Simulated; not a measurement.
An input:

```yaml
crystal:
  lattice:
    - [3.7445808201, 0.0, 0.0]
    - [-1.87229041, 3.2429021167, 0.0]
    - [0.0, 0.0, 6.1144825084]
  atoms:
    - { symbol: Na, position: [0.3333333333, 0.6666666667, 0.25] }
    - { symbol: Na, position: [0.6666666667, 0.3333333333, 0.75] }
hamiltonian:
  xc: pbe
  pseudopotentials:
    kind: paw
    paw:
      Na: "pseudopotentials/Na.paw"
basis:
  ecutwfc: 420
  fft_grid_basis: typed
kpoints:
  mp_grid: { grid: [16, 16, 9], shift: [0, 0, 0] }
magnetization:
  spin_polarized: false
scf:
  occupations: { method: fermi_dirac, width: 0.1 }
```

Terminal output

```
Engine: dft, x86_64-unknown-linux-gnu
Pseudopotentials: kind: paw
Pseudopotential: Na, paw, valence charge 9, recommended cutoff 420 eV (normal) 
Functional definition: PBE
  parameter kappa = 0.804
  parameter beta = 0.06672455060314922
  exchange = pbe_x(kappa = kappa, mu = beta*pi^2/3)
  correlation = pbe_c(beta = beta)
Crystal: 2 atoms, lattice volume = 74.250 Å³
Basis set: ecut = 420 eV, 1449 PW (Γ)
Bands: 13, of which v1, the nominal top of the filled ones, is band 9 counted from 1 (8 counted from 0)
Symmetry: 24 space group operations
Space group: P63/mmc (ITA 194), of the structure as read, at distance tolerance 4.2e-5 Å
k-points: 150 of 2304
Non-local potential: Na, projectors of the file, l = 0: 3, l = 1: 2, l = 2: 1
PAW form: soft (Blöchl's): semilocal exchange-correlation on the pseudo side does not see the compensation charge
PAW one-centre angular grid: Na, 110 points (default); XC on 64 Gauss nodes
Initial density: superposition of atomic densities (neutral atoms: chi_scale 0, normalization atom), corrected by the library's trained network
Initial wavefunctions: pseudopotential atomic-orbital guess
Functional: x = pbe(κ = 0.804, μ = 0.2195149727645171), c = pbe(β = 0.06672455060314922)
SCF iter   1: F=—  HF=-2972.850007 eV  |F-HF|=—  |Δ(HF+E_count)|=         —  Δρ=5.55e-4  dr2=1.26e-4  ethr=1.77e-3  ⟨swp⟩=4.1  Hψ=9900  notcnv=0
SCF iter   2: F=—  HF=-2972.849438 eV  |F-HF|=—  |Δ(HF+E_count)|=   5.68e-4  Δρ=2.24e-4  dr2=3.65e-5  ethr=6.97e-7  ⟨swp⟩=2.1  Hψ=4431  notcnv=0
SCF iter   3: F=—  HF=-2972.849483 eV  |F-HF|=—  |Δ(HF+E_count)|=   4.45e-5  Δρ=1.28e-4  dr2=1.67e-5  ethr=2.03e-7  ⟨swp⟩=2.0  Hψ=3011  notcnv=0
SCF iter   4: F=—  HF=-2972.849503 eV  |F-HF|=—  |Δ(HF+E_count)|=   2.01e-5  Δρ=5.14e-5  dr2=1.89e-6  ethr=9.30e-8  ⟨swp⟩=2.8  Hψ=3069  notcnv=0
iter 5 did not close the SCF: its close was put off for the readings that it lacked (scf_convergence_deferred on its scf_iter line)
SCF iter   5: F=-2972.849503 eV  HF=-2972.849503 eV  |F-HF|=8.76e-8  |Δ(HF+E_count)|=   4.79e-7  Δρ=1.51e-5  dr2=8.94e-8  ethr=1.05e-8  ⟨swp⟩=2.0  Hψ=3010  notcnv=0
SCF iter   6: F=-2972.849503 eV  HF=-2972.849503 eV  |F-HF|=5.51e-9  |Δ(HF+E_count)|=   3.38e-8  Δρ=4.98e-6  dr2=1.29e-8  ethr=4.97e-10  ⟨swp⟩=1.0  Hψ=5730  notcnv=0
SCF 1 converged in 6 iterations: F = -2972.849503 eV  dr2 = 1.29e-8
SCF converged after 6 iterations
Free energy (F): -2972.849503 eV
Harris-Foulkes:  -2972.849503 eV  (|F-HF|=5.51e-9)
Internal energy: -2972.818462 eV  (E = F + TS)
E sigma→0 (E₀):  -2972.833982 eV
Entropy (-TS):   -0.031042 eV (-15.521 meV/atom)
Fermi energy:    1.741896 eV
--- Per-component energies (eV) ---
  E_band       = -482.263191
  E_kinetic    = 240.339370
  E_local      = -2886.648328  (includes V_loc(G=0)·N_el)
  E_nonlocal   = 230.214839
  E_hartree    = 1056.106497
  E_xc         = -76.700544
  E_vxc        = -98.549641  (∫ρ·V_xc dr)
  E_paw        = -526.326539  (= ΣΔE_a)
  E_vpaw       = -79.835363  (= ΣTr[D̂ρ^β])
  E_aug_tail   = -0.000059  (compensation charges beyond the density's cutoff)
  E_ewald      = -1009.803698
  E_smearing   = -0.031042  (= −TS)
  E_closure    = -0.000000  (closes the sum)
  Σ components = -2972.849503   (vs F -2972.849503, Δ=0.00e0)
```

Launched by

```sh
dft run input.yaml --threads 1 --pin off --max-ram 3584MiB --backend cpu --events-out ev --progress --plain --runs-dir out
```

On 1 thread of Intel(R) Xeon(R) Platinum 8259CL CPU @ 2.50GHz (Skylake/Cascade Lake) (shared host) this took about 5.8 s of wall time and 5.8 s of CPU time.
